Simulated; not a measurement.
input.yaml

```yaml
crystal:
  lattice:
    - [2.7590189547, 0.0, 0.0]
    - [-1.3795094774, 2.3893805043, 0.0]
    - [0.0, 0.0, 9.7349519745]
  atoms:
    - { symbol: W, position: [1.0, 1.0, 1.0] }
    - { symbol: W, position: [1.0, 1.0, 0.5] }
    - { symbol: W, position: [0.3333333333, 0.6666666667, 0.25] }
    - { symbol: W, position: [0.6666666667, 0.3333333333, 0.75] }
hamiltonian:
  xc: rpbe
  pseudopotentials:
    kind: paw
    paw:
      W: "pseudopotentials/W.paw"
basis:
  ecutwfc: 420
  fft_grid_basis: typed
kpoints:
  mp_grid: { grid: [15, 15, 4], shift: [0, 0, 0] }
magnetization:
  spin_polarized: false
scf:
  occupations: { method: fermi_dirac, width: 0.1 }
  lower_state_search: "off"
output:
  stress: true
```

Output

```
Engine: dft, aarch64-unknown-linux-gnu
Pseudopotentials: kind: paw
Pseudopotential: W, paw, valence charge 14, recommended cutoff 420 eV (normal) 
Functional definition: RPBE
  parameter kappa = 0.804
  parameter beta = 0.06672455060314922
  exchange = rpbe_x(kappa = kappa, mu = beta*pi^2/3)
  correlation = pbe_c(beta = beta)
Crystal: 4 atoms, lattice volume = 64.176 Å³
Basis set: ecut = 420 eV, 1251 PW (Γ)
Bands: 34, of which v1, the nominal top of the filled ones, is band 28 counted from 1 (27 counted from 0)
Symmetry: 24 space group operations
Space group: P63/mmc (ITA 194), of the structure as read, at distance tolerance 4.0e-5 Å
k-points: 81 of 900
Non-local potential: W, projectors of the file, l = 0: 3, l = 1: 2, l = 2: 2, l = 3: 1
PAW form: soft (Blöchl's): semilocal exchange-correlation on the pseudo side does not see the compensation charge
PAW frozen core: W, regenerated for the run's functional, and the local potential with it (the file was generated under x = pbe(κ = 0.804, μ = 0.2195149727645171), c = pbe(β = 0.06672455060314922))
PAW one-centre angular grid: W, 590 points (default); XC on 64 Gauss nodes
Initial density: superposition of atomic densities (neutral atoms: chi_scale 0, normalization atom), corrected by the library's trained network
Initial wavefunctions: pseudopotential atomic-orbital guess
Functional: x = rpbe, c = pbe(β = 0.06672455060314922)
SCF iter   1: F=—  HF=-41588.288541 eV  |F-HF|=—  |Δ(HF+E_count)|=         —  Δρ=6.11e-3  dr2=2.32e-2  ethr=1.77e-3  ⟨swp⟩=4.9  Hψ=10825  notcnv=0
SCF iter   2: F=—  HF=-41588.284859 eV  |F-HF|=—  |Δ(HF+E_count)|=   3.68e-3  Δρ=3.68e-3  dr2=8.29e-3  ethr=4.15e-5  ⟨swp⟩=1.0  Hψ=3402  notcnv=0
SCF iter   3: F=—  HF=-41588.282837 eV  |F-HF|=—  |Δ(HF+E_count)|=   2.02e-3  Δρ=5.03e-4  dr2=1.46e-4  ethr=1.48e-5  ⟨swp⟩=2.0  Hψ=3745  notcnv=0
SCF iter   4: F=—  HF=-41588.282809 eV  |F-HF|=—  |Δ(HF+E_count)|=   2.80e-5  Δρ=7.61e-5  dr2=2.10e-6  ethr=2.60e-7  ⟨swp⟩=2.5  Hψ=4315  notcnv=0
SCF iter   5: F=—  HF=-41588.282805 eV  |F-HF|=—  |Δ(HF+E_count)|=   4.41e-6  Δρ=1.58e-5  dr2=1.03e-7  ethr=3.76e-9  ⟨swp⟩=2.1  Hψ=4185  notcnv=0
SCF iter   6: F=-41588.282805 eV  HF=-41588.282805 eV  |F-HF|=1.46e-11  |Δ(HF+E_count)|=   1.14e-8  Δρ=2.39e-6  dr2=2.44e-9  ethr=1.79e-10  ⟨swp⟩=4.0  Hψ=8671  notcnv=0
SCF 1 converged in 6 iterations: F = -41588.282805 eV  dr2 = 2.44e-9
SCF converged after 6 iterations
Free energy (F): -41588.282805 eV
Harris-Foulkes:  -41588.282805 eV  (|F-HF|=1.46e-11)
Internal energy: -41588.154153 eV  (E = F + TS)
E sigma→0 (E₀):  -41588.218479 eV
Entropy (-TS):   -0.128652 eV (-32.163 meV/atom)
Fermi energy:    22.043200 eV
--- Per-component energies (eV) ---
  E_band       = -332.855628
  E_kinetic    = 1802.308364
  E_local      = -2443.081438  (includes V_loc(G=0)·N_el)
  E_nonlocal   = 0.406095
  E_hartree    = 879.525033
  E_xc         = -1069.101734
  E_vxc        = -954.769751  (∫ρ·V_xc dr)
  E_paw        = -34299.969038  (= ΣΔE_a)
  E_vpaw       = -496.768598  (= ΣTr[D̂ρ^β])
  E_aug_tail   = -0.000242  (compensation charges beyond the density's cutoff)
  E_ewald      = -6458.170896
  E_core_change = -0.070297  (= ΣΔE_core)
  E_smearing   = -0.128652  (= −TS)
  E_closure    = -0.000000  (closes the sum)
  Σ components = -41588.282805   (vs F -41588.282805, Δ=0.00e0)
--- Stress (GPa, compression-positive) ---
       13.007048       0.000000       0.000000
        0.000000      13.007048       0.000000
        0.000000       0.000000      10.228112
  P = ⅓ Tr σ = 12.0807 GPa (120.807 kbar)
```

Launched by

```sh
dft run input.yaml --threads 2 --pin off --max-ram 5120MiB --backend cpu --events-out ev --progress --plain --runs-dir out
```

On 2 threads of Arm Neoverse V1 (shared host) this took about 3.4 s of wall time and 6.5 s of CPU time.
